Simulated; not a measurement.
Input and output of a zone-centre phonon calculation by perturbation theory on Zr₃SnO₈ on the sites of tetragonal HfO2 (relaxed group Pmm2) (a PAW code, PBEsol). The cell was relaxed beforehand with PBEsol.

```yaml
crystal:
  lattice:
    - [3.561504968, 0.0, 0.0]
    - [0.0, 7.2088401526, 0.0]
    - [0.0, 0.0, 5.2531244612]
  atoms:
    - { symbol: Zr, position: [0.5, 0.0, 0.5064444361] }
    - { symbol: Zr, position: [0.0, 0.752644187, 0.000922207] }
    - { symbol: O, position: [0.5, 0.7481285918, 0.3081111331] }
    - { symbol: O, position: [0.0, 0.0, 0.2027239087] }
    - { symbol: O, position: [0.0, 0.0, 0.701041855] }
    - { symbol: O, position: [0.5, 0.7559806407, 0.8080293771] }
    - { symbol: Sn, position: [0.5, 0.5, 0.4901361444] }
    - { symbol: Zr, position: [0.0, 0.247355813, 0.000922207] }
    - { symbol: O, position: [0.5, 0.2518714082, 0.3081111331] }
    - { symbol: O, position: [0.0, 0.5, 0.1797491343] }
    - { symbol: O, position: [0.0, 0.5, 0.6857790874] }
    - { symbol: O, position: [0.5, 0.2440193593, 0.8080293771] }
kpoints:
  mp_grid: { grid: [6, 4, 4] }
hamiltonian:
  xc: pbesol
scf:
  occupations: { method: fixed }
phonons:
  method: dfpt
  dielectric: true
  qpoints: [[0, 0, 0]]
  rigid_motions: translations
```

The output follows, shortened, with numbered blanks.
```
Functional definition: PBEsol
Crystal: 12 atoms, lattice volume = 134.870 Å³
Basis set: ecut = 420 eV, 2611 PW (Γ)
Bands: 61, of which v1, the nominal top of the filled ones, is band 49 counted from 1 (48 counted from 0)
Symmetry: 4 space group operations
k-points: 52 of 96 (irreducible under 1 space group operation, time reversal used)
SCF 1 converged in 12 iterations: F = -22838.115809 eV  dr2 = 8.21e-12
SCF 1 converged in 6 iterations: F = -22837.941931 eV  dr2 = 1.84e-8
Free energy (F): -22838.115809 eV
Fermi energy:    10.835446 eV
--- Per-component energies (eV) ---
  E_band       = -250.306410
  E_kinetic    = 2599.726451
  E_local      = -4784.667146
  E_nonlocal   = 590.802988
  E_hartree    = 1831.636019
  E_xc         = -1448.149063
  E_vxc        = -1423.084126
  E_paw        = -13991.147199
  E_vpaw       = -896.376658
  E_ewald      = -7637.402175
  E_core_change = 1.064304
--- Phonons (Γ-DFPT): 27 representative perturbations + reference ---
  Γ frequencies (cm⁻¹): 0.00 0.00 0.00 60.33 61.79 105.43 119.06 127.70 137.76 141.15 153.69 232.56 244.22 261.64 278.81 285.80 301.54 303.38 325.82 333.03 369.70 383.18 392.25 409.34 476.50 476.66 538.51 545.30 572.04 577.97 581.43 609.27 648.64 657.44 675.86 684.39
  ε∞ (high-frequency dielectric tensor):
[1]
  ε⁰ (static dielectric tensor: ions relaxed, cell fixed):
      121.187605     0.000000     0.000000
        0.000000   124.966884     0.000000
        0.000000     0.000000    18.654209
  ε⁰ − ε∞ (ionic part):
[2]
  Born effective charges Z* (e; rows j = field, columns β = displacement):
    site 0:
         5.83359    0.00000    0.00000
         0.00000    5.49230    0.00000
         0.00000    0.00000    4.98889
    site 1:
         5.78998    0.00000    0.00000
         0.00000    5.71954   -0.02196
         0.00000   -0.08866    4.69122
    site 2:
        -2.04566    0.00000    0.00000
         0.00000   -3.02637   -0.37677
         0.00000   -0.37528   -2.29772
    site 3:
        -2.14733    0.00000    0.00000
         0.00000   -3.51814    0.00000
         0.00000    0.00000   -2.40948
    site 4:
        -3.80774    0.00000    0.00000
         0.00000   -1.99186    0.00000
         0.00000    0.00000   -2.42333
    site 5:
        -3.79930    0.00000    0.00000
         0.00000   -1.96182    0.15893
         0.00000    0.12750   -2.43004
    site 6:
         4.48796    0.00000    0.00000
         0.00000    4.55131    0.00000
         0.00000    0.00000    4.55209
    site 7:
         5.78998    0.00000    0.00000
         0.00000    5.71954    0.02196
         0.00000    0.08866    4.69122
    site 8:
        -2.04566    0.00000    0.00000
         0.00000   -3.02637    0.37677
         0.00000    0.37528   -2.29772
    site 9:
        -1.77957    0.00000    0.00000
         0.00000   -3.98326    0.00000
         0.00000    0.00000   -2.41295
    site 10:
        -2.47698    0.00000    0.00000
         0.00000   -2.01303    0.00000
         0.00000    0.00000   -2.22214
    site 11:
        -3.79930    0.00000    0.00000
         0.00000   -1.96182   -0.15893
         0.00000   -0.12750   -2.43004
  ε∞ is read to err by 2.5e-2, Z* by 4.0e-2 e
  optical modes at Γ without the LO–TO term, one row a degenerate level:
      ω (cm⁻¹)  modes    IR ((D/Å)²/amu)
         60.33      1            21.4213
         61.79      1            25.9036
        105.43      1             9.0093
        119.06      1             0.0000
        127.70      1             0.3880
        137.76      1             6.4052
        141.15      1             3.6608
        153.69      1             0.7398
        232.56      1             4.4781
        244.22      1             0.3796
        261.64      1             4.5239
        278.81      1             0.0009
        285.80      1             0.3582
        301.54      1             0.0000
        303.38      1             2.8945
        325.82      1            17.3769
        333.03      1            49.7898
        369.70      1             0.7107
        383.18      1             9.4992
        392.25      1             1.9222
        409.34      1             7.3252
        476.50      1            84.8823
        476.66      1            74.0136
        538.51      1             0.0333
        545.30      1             2.6429
        572.04      1             0.0000
        577.97      1             0.0675
        581.43      1             0.0627
        609.27      1             0.0082
        648.64      1             0.2945
        657.44      1             0.0341
        675.86      1             0.0007
        684.39      1             0.3355
  optical modes at Γ + LO–TO along q̂ = [1.0000, 0.0000, 0.0000]:
      ω (cm⁻¹)  modes    IR ((D/Å)²/amu)
         61.79      1            25.9036
         91.81      1             0.0600
        119.06      1             0.0000
        127.70      1             0.3880
        134.37      1             0.0989
        137.76      1             6.4052
        153.69      1             0.7398
        213.63      1             4.5258
        232.56      1             4.4781
        244.22      1             0.3796
        261.64      1             4.5239
        278.81      1             0.0009
        285.80      1             0.3582
        301.54      1             0.0000
        310.48      1             0.8178
        325.82      1            17.3769
        333.03      1            49.7898
        369.70      1             0.7107
        383.18      1             9.4992
        394.17      1             0.1539
        409.34      1             7.3252
        476.66      1            74.0136
        538.51      1             0.0333
        545.30      1             2.6429
        572.04      1             0.0000
        577.97      1             0.0675
        581.33      1             0.0304
        609.27      1             0.0082
        647.36      1             1.2126
        657.44      1             0.0341
        675.86      1             0.0007
        684.39      1             0.3355
        725.45      1           117.2482
  optical modes at Γ + LO–TO along q̂ = [0.0000, 1.0000, 0.0000]:
      ω (cm⁻¹)  modes    IR ((D/Å)²/amu)
         60.33      1            21.4213
        105.43      1             9.0093
        119.06      1             0.0000
        121.39      1             0.2201
        127.70      1             0.3880
        141.15      1             3.6608
        152.50      1             0.0215
        215.24      1             4.3824
        232.56      1             4.4781
        247.09      1             0.6203
        261.64      1             4.5239
        278.81      1             0.0006
        285.80      1             0.3582
        301.54      1             0.0000
        303.38      1             2.8945
        325.82      1            17.3769
        333.03      1            49.7898
        370.52      1             0.0649
        383.18      1             9.4992
        392.25      1             1.9222
        415.23      1             0.3816
        476.50      1            84.8823
        538.51      1             0.0333
        542.66      1             0.3827
        572.04      1             0.0000
        577.97      1             0.0675
        581.43      1             0.0627
        609.27      1             0.0082
        648.64      1             0.2945
        657.23      1             0.2924
        675.86      1             0.0007
        680.95      1             7.6025
        721.52      1           104.5223
  optical modes at Γ + LO–TO along q̂ = [0.0000, 0.0000, 1.0000]:
      ω (cm⁻¹)  modes    IR ((D/Å)²/amu)
         60.33      1            21.4213
         61.79      1            25.9036
        105.43      1             9.0093
        119.06      1             0.0000
        128.83      1             0.0230
        137.76      1             6.4052
        141.15      1             3.6608
        153.69      1             0.7398
        237.17      1             0.1047
        244.22      1             0.3796
        266.06      1             0.1176
        278.81      1             0.0009
        286.06      1             0.0066
        301.54      1             0.0000
        303.38      1             2.8945
        327.67      1             0.0066
        369.70      1             0.7107
        376.58      1             0.2371
        392.25      1             1.9222
        409.34      1             7.3252
        476.50      1            84.8823
        476.66      1            74.0136
        538.31      1             0.1447
        545.30      1             2.6429
        572.04      1             0.0000
        577.05      1             1.7256
        581.43      1             0.0627
        608.53      1             9.2466
        615.04      1            74.8986
        648.64      1             0.2945
        657.44      1             0.0341
        675.86      1             0.0127
        684.39      1             0.3355
```

**Question.** Give the withheld lines. They hold ε∞ (with the ionic part, where printed).

**Answer.**
```
[1]
        5.761529     0.000000     0.000000
        0.000000     5.673157     0.000000
        0.000000     0.000000     5.137667
[2]
      115.426076     0.000000     0.000000
        0.000000   119.293727     0.000000
        0.000000     0.000000    13.516543
```

All optical modes at Γ are real, from 60 to 684 cm⁻¹ without the longitudinal term; this says nothing of other wave vectors. With the long-range field the highest mode reaches 725 cm⁻¹. By the program's warning the force constants, and with them frequencies and ε⁰, aren't converged on this mesh. ε∞: 5.76, 5.67 and 5.14 along x, y and z. With the ions relaxed, ε⁰ is 121, 125 and 19 along x, y and z. Born charges, averaged over directions: Zr +5.40 to +5.44, O -2.74 to -2.24, Sn +4.53 e. The program notes that the ground state's band table doesn't vouch for all the bands that the response reads.

Wall time 48 s on 1 × NVIDIA H100 80GB HBM3 with 2 threads of AMD EPYC 7R13 Processor (Zen 3) (shared host), load about 1.6 per core; peak host memory 3.5 GiB.

These are computed values for a spin-unpolarised cell that may be hypothetical; none is a measurement.
